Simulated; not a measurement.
A series in volume ratio on LaC₂

Results calculated with an electronic-structure code, not measured. Plane-wave density functional theory, PAW datasets, Gaussian smearing 0.05 eV: equation of state, the given zero-pressure cell scaled in volume with shape and atoms relaxed.

The cell before it is scaled or strained (space group I4/mmm, No. 139):
```
CELL_PARAMETERS angstrom
-1.95550 1.95550 3.26870
1.95550 -1.95550 3.26870
1.95550 1.95550 -3.26870
ATOMIC_POSITIONS crystal
La 0.00000 0.00000 0.00000
C 0.40100 0.40100 0.00000
C 0.59900 0.59900 0.00000
```

Settings of every row: functional PBE; exact exchange fraction 0; fraction rule fixed; exchange screening 0 Å⁻¹; dispersion D4; spin treatment none; moment partition spheres; spin axis none; wave cutoff 420 eV; k mesh 8x8x8.

Atom hubbard u: 0 on all atoms.

Limits: no spin-orbit coupling, which matters for these elements.

| row | volume ratio | V (Å³/atom) | pressure (GPa) | energy above given cell (meV per atom) |
| --- | --- | --- | --- | --- |
| 1 | 0.96 | 15.999 | 4.22 | 8.44 |
| 2 | 0.98 | 16.332 | 2 | 2.05 |
| 3 | 1 | 16.666 | 0.01 | 0 |
| 4 | 1.02 | 16.999 | ? | ? |
| 5 | 1.04 | 17.332 | -3.33 | 7.2 |

Question: what pressure and energy above given cell should row 4 give?

Worked fit of pressure. Take u = (V_r/V)^(2/3) − 1 with V_r = 16.499 Å³ an atom, which is twice the finite (Eulerian) strain; such expansions in the strain, on which the Birch-Murnaghan equation of state is built, carry the rest volume and the bulk modulus. The shown rows have u = 0.02073, 0.00681, -0.00669, -0.0323. Least squares give pressure = 0.976 + 147.42 × u + 436.4 × u² GPa; a straight line predicts inner rows, each left out in turn, worse (root mean square 0.19 against 0.00096 GPa). All shown rows lie on it to the printed digit. The pressure vanishes at u = -0.0068, or V = 16.67 Å³ an atom, and there the bulk modulus with shape and atoms relaxed is B = −V dP/dV = (2/3)(1 + u) dP/du = 93.7 GPa. The withheld row has u = -0.01971, so the fit gives 0.976 + 147.42 × (-0.01971) + 436.4 × (-0.01971)² = -1.76 GPa.

The calculation gave -1.76 GPa. The fit meets it to the printed digit.

Worked fit of energy above given cell. Take u = (V_r/V)^(2/3) − 1 with V_r = 16.499 Å³ an atom, which is twice the finite (Eulerian) strain; such expansions in the strain, on which the Birch-Murnaghan equation of state is built, carry the rest volume and the bulk modulus. The shown rows have u = 0.02073, 0.00681, -0.00669, -0.0323. Least squares give energy above given cell = 0.511 + 151.89 × u + 11115.9 × u² meV per atom; a straight line predicts inner rows, each left out in turn, worse (root mean square 4.9 against 0.021 meV per atom). The rows lie off it by 0.00, -0.01, 0.01, 0.00. Its lowest point lies at u = -0.0068, or V = 16.67 Å³ an atom, and the curvature there gives the bulk modulus with shape and atoms relaxed, B = (4/9)(1 + u)² E″(u)/V = 93.7 GPa. The withheld row has u = -0.01971, so the fit gives 0.511 + 151.89 × (-0.01971) + 11115.9 × (-0.01971)² = 1.84 meV per atom.

The calculation gave 1.85 meV per atom. The fit lies 0.01 meV per atom (0.12 % of the column's range) below it, one unit of the last digit.

Run times: 5 of the runs behind this (inputs of 3 atoms) took 3.4 to 3.9 s of wall time each (median 3.5 s), on 4 threads of Arm Neoverse V2. Launch command: `dft run input.yaml --threads 4 --pin off --max-ram 6144MiB --backend cpu --events-out ev --progress --plain --runs-dir out`. The hosts were shared, so the times are rough. The program was a development build.
